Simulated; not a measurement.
Ca2GeO4: from a trial structure to a relaxed crystal

Theory: DFT PBE, scalar-relativistic, plane waves, PAW. Cutoff 420 eV, Γ-centred k mesh, Gaussian smearing, no spin polarisation in the final step.

Ca2GeO4 was placed on the sites of a reported K2PdBr4 cell (P4/mmm, No. 123), with Ge in place of Pd, Ca in place of K, O in place of Br, at a guessed volume.

```yaml
crystal:
  lattice:
    - [5.69237, 0.00000, 0.00000]
    - [0.00000, 5.69237, 0.00000]
    - [0.00000, 0.00000, 3.31063]
  atoms:
    - { symbol: Ca, position: [0.50000, 0.00000, 0.50000] }
    - { symbol: Ca, position: [0.00000, 0.50000, 0.50000] }
    - { symbol: Ge, position: [0.00000, 0.00000, 0.00000] }
    - { symbol: O, position: [0.23323, 0.23323, 0.00000] }
    - { symbol: O, position: [0.76677, 0.23323, 0.00000] }
    - { symbol: O, position: [0.76677, 0.76677, 0.00000] }
    - { symbol: O, position: [0.23323, 0.76677, 0.00000] }
```

Cell and atoms relax at zero pressure; the relaxation can't lower the symmetry of the start. After a coarse first stage the cell is made exact in the group found at 0.06 Å.

Energies over the elements count from the elements' standard structures at the same level (O₂ as a molecule), with no empirical corrections.

(1) Describe the relaxed structure.

(2) What are its volume, energy, density and gap?

## Answers

(1) It keeps P4/mmm (No. 123). Conventional cell: a = 5.633 Å, c = 3.164 Å. Ca has 8 O at 2.55 Å; Ge is coordinated by 4 O at 1.82 Å; around O lie 1 Ge at 1.82 Å.

```xyz
7
Lattice="5.6329 0.0000 0.0000 0.0000 5.6329 0.0000 0.0000 0.0000 3.1638" Properties=species:S:1:pos:R:3 pbc="T T T"
Ca    2.8165    0.0000    1.5819
Ca    0.0000    2.8165    1.5819
Ge    0.0000    0.0000    0.0000
O     1.2879    1.2879    0.0000
O     4.3451    1.2879    0.0000
O     4.3451    4.3451    0.0000
O     1.2879    4.3451    0.0000
```

(2) The volume per atom is 14.34 Å³. The density is 3.59 g/cm³ and the energy over the elements is -2.179 eV/atom. The gap on the 6×6×8 mesh is 1.22 eV.

The final run used a 6×6×8 mesh on its 7-atom cell and 0.02 eV smearing. Symmetry constrained the relaxation, so the result can be a saddle point.

Cost: 3 runs of about 1.9 core-minutes in all, on Arm Neoverse V2 (shared hosts).